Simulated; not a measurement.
input.yaml

```yaml
crystal:
  lattice:
    - [2.3311847413, 1.3459101379, 4.2187491188]
    - [-2.3311847413, 1.3459101379, 4.2187491188]
    - [0.0, -2.6918202759, 4.2187491188]
  atoms:
    - { symbol: Bi, position: [0.2318384145, 0.2318384145, 0.2318384145] }
    - { symbol: Bi, position: [0.7681615855, 0.7681615855, 0.7681615855] }
hamiltonian:
  xc: revpbe
  pseudopotentials:
    kind: paw
    paw:
      Bi: "pseudopotentials/Bi.paw"
basis:
  ecutwfc: 420
  fft_grid_basis: typed
kpoints:
  mp_grid: { grid: [14, 14, 14], shift: [0, 0, 0] }
magnetization:
  spin_polarized: false
scf:
  occupations: { method: fermi_dirac, width: 0.1 }
output:
  stress: true
```

Output

```
Engine: dft, x86_64-unknown-linux-gnu
Pseudopotentials: kind: paw
Pseudopotential: Bi, paw, valence charge 15, recommended cutoff 420 eV (normal) 
Functional definition: revPBE
  parameter kappa = 1.245
  parameter beta = 0.06672455060314922
  exchange = pbe_x(kappa = kappa, mu = beta*pi^2/3)
  correlation = pbe_c(beta = beta)
Crystal: 2 atoms, lattice volume = 79.420 Å³
Basis set: ecut = 420 eV, 1581 PW (Γ)
Bands: 19, of which v1, the nominal top of the filled ones, is band 15 counted from 1 (14 counted from 0)
Symmetry: 12 space group operations
Space group: R-3m (ITA 166), of the structure as read, at distance tolerance 4.3e-5 Å
k-points: 288 of 2744
Non-local potential: Bi, projectors of the file, l = 0: 2, l = 1: 2, l = 2: 2, l = 3: 2
PAW form: soft (Blöchl's): semilocal exchange-correlation on the pseudo side does not see the compensation charge
PAW frozen core: Bi, regenerated for the run's functional, and the local potential with it (the file was generated under x = pbe(κ = 0.804, μ = 0.2195149727645171), c = pbe(β = 0.06672455060314922))
PAW one-centre angular grid: Bi, 590 points (default); XC on 64 Gauss nodes
Initial density: superposition of atomic densities (neutral atoms: chi_scale 0, normalization atom), corrected by the library's trained network
Initial wavefunctions: pseudopotential atomic-orbital guess
Functional: x = revpbe(κ = 1.245, μ = 0.2195149727645171), c = pbe(β = 0.06672455060314922)
SCF iter   1: F=—  HF=-24815.283547 eV  |F-HF|=—  |Δ(HF+E_count)|=         —  Δρ=1.79e-3  dr2=1.87e-3  ethr=1.77e-3  ⟨swp⟩=6.1  Hψ=27732  notcnv=0
SCF iter   2: F=—  HF=-24815.282905 eV  |F-HF|=—  |Δ(HF+E_count)|=   6.42e-4  Δρ=8.87e-4  dr2=4.78e-4  ethr=6.23e-6  ⟨swp⟩=2.2  Hψ=12168  notcnv=0
SCF iter   3: F=—  HF=-24815.283224 eV  |F-HF|=—  |Δ(HF+E_count)|=   3.19e-4  Δρ=3.61e-4  dr2=1.20e-4  ethr=1.59e-6  ⟨swp⟩=3.0  Hψ=9938  notcnv=0
SCF iter   4: F=—  HF=-24815.283293 eV  |F-HF|=—  |Δ(HF+E_count)|=   6.94e-5  Δρ=9.84e-5  dr2=2.13e-5  ethr=3.99e-7  ⟨swp⟩=2.0  Hψ=6917  notcnv=0
SCF iter   5: F=—  HF=-24815.283296 eV  |F-HF|=—  |Δ(HF+E_count)|=   2.65e-6  Δρ=3.87e-5  dr2=2.38e-6  ethr=7.10e-8  ⟨swp⟩=2.0  Hψ=6901  notcnv=0
SCF iter   6: F=—  HF=-24815.283297 eV  |F-HF|=—  |Δ(HF+E_count)|=   9.56e-7  Δρ=1.07e-5  dr2=2.09e-7  ethr=7.92e-9  ⟨swp⟩=2.0  Hψ=6915  notcnv=0
SCF iter   7: F=-24815.283297 eV  HF=-24815.283297 eV  |F-HF|=3.25e-8  |Δ(HF+E_count)|=   2.22e-7  Δρ=4.82e-6  dr2=4.67e-8  ethr=3.33e-10  ⟨swp⟩=5.0  Hψ=20321  notcnv=0
SCF 1 converged in 7 iterations: F = -24815.283297 eV  dr2 = 4.67e-8
SCF converged after 7 iterations
Free energy (F): -24815.283297 eV
Harris-Foulkes:  -24815.283297 eV  (|F-HF|=3.25e-8)
Internal energy: -24815.271860 eV  (E = F + TS)
E sigma→0 (E₀):  -24815.277578 eV
Entropy (-TS):   -0.011438 eV (-5.719 meV/atom)
Fermi energy:    8.218472 eV
--- Per-component energies (eV) ---
  E_band       = -261.596748
  E_kinetic    = 602.157021
  E_local      = -3299.609465  (includes V_loc(G=0)·N_el)
  E_nonlocal   = 1118.696999
  E_hartree    = 1087.553544
  E_xc         = -301.260131
  E_vxc        = -286.066469  (∫ρ·V_xc dr)
  E_paw        = -21348.675990  (= ΣΔE_a)
  E_vpaw       = -571.881308  (= ΣTr[D̂ρ^β])
  E_aug_tail   = -0.000838  (compensation charges beyond the density's cutoff)
  E_ewald      = -2674.215110
  E_core_change = 0.082111  (= ΣΔE_core)
  E_smearing   = -0.011438  (= −TS)
  E_closure    = -0.000000  (closes the sum)
  Σ components = -24815.283297   (vs F -24815.283297, Δ=0.00e0)
--- Stress (GPa, compression-positive) ---
       -1.469134       0.000000       0.000000
        0.000000      -1.469134      -0.000000
        0.000000      -0.000000      -1.090466
  P = ⅓ Tr σ = -1.3429 GPa (-13.429 kbar)
```

Cost: the revPBE equation of state behind this (2 atoms in its input) took 2.1 s on 4 threads (processor not recorded). The program was a development build.
